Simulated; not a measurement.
# Structure optimisation: rhenium, simple cubic

The calculation used an electronic-structure code, DFT, RPBE, plane waves (420 eV) with PAW, scalar-relativistic. (PAW data from PBE, frozen cores regenerated.)

k-point mesh 12×12×12, Fermi-Dirac smearing 0.1 eV, no spin polarisation. Cell and atoms relax.

Starting structure:

```yaml
crystal:
  lattice:
    - [2.5141111682, 0.0, 0.0]
    - [0.0, 2.5141111682, 0.0]
    - [0.0, 0.0, 2.5141111682]
  atoms:
    - { symbol: Re, position: [0.0, 0.0, 0.0] }
hamiltonian:
  xc: rpbe
  pseudopotentials:
    kind: paw
    paw:
      Re: "pseudopotentials/Re.paw"
basis:
  ecutwfc: 420
  fft_grid_basis: typed
kpoints:
  mp_grid: { grid: [12, 12, 12], shift: [0, 0, 0] }
magnetization:
  spin_polarized: false
scf:
  occupations: { method: fermi_dirac, width: 0.1 }
relax:
  max_steps: 60
  f_tol: 0.01
  cell: {}
```

Q: What cell does the relaxation end in?

A: Pm-3m with a = 2.591 Å; 17.40 Å³ per atom against 15.89 at the start (9.5 %).

Q: How much energy does the relaxation gain?

A: 119.3 meV per atom.

Path of the relaxation (the plane waves are chosen anew near the end, which can shift the energy a little):

```json
{"step": "0", "E − E(final) (meV/atom)": "119.33", "V (Å³/atom)": "15.891", "P (GPa)": "27.49", "max force (eV/Å)": "0.000"}
{"step": "1", "E − E(final) (meV/atom)": "37.76", "V (Å³/atom)": "18.330", "P (GPa)": "-11.62", "max force (eV/Å)": "0.000"}
{"step": "2", "E − E(final) (meV/atom)": "2.38", "V (Å³/atom)": "17.531", "P (GPa)": "-1.86", "max force (eV/Å)": "0.000"}
{"step": "3", "E − E(final) (meV/atom)": "1.48", "V (Å³/atom)": "17.387", "P (GPa)": "0.17", "max force (eV/Å)": "0.000"}
{"step": "4", "E − E(final) (meV/atom)": "1.48", "V (Å³/atom)": "17.399", "P (GPa)": "0.00", "max force (eV/Å)": "0.000"}
{"step": "5", "E − E(final) (meV/atom)": "0.00", "V (Å³/atom)": "17.399", "P (GPa)": "-0.02", "max force (eV/Å)": "0.000"}
```

The RPBE relaxation behind this needed 3.7 s of wall time on 2 threads of Arm Neoverse V1. The host was shared, and the program was a development build.
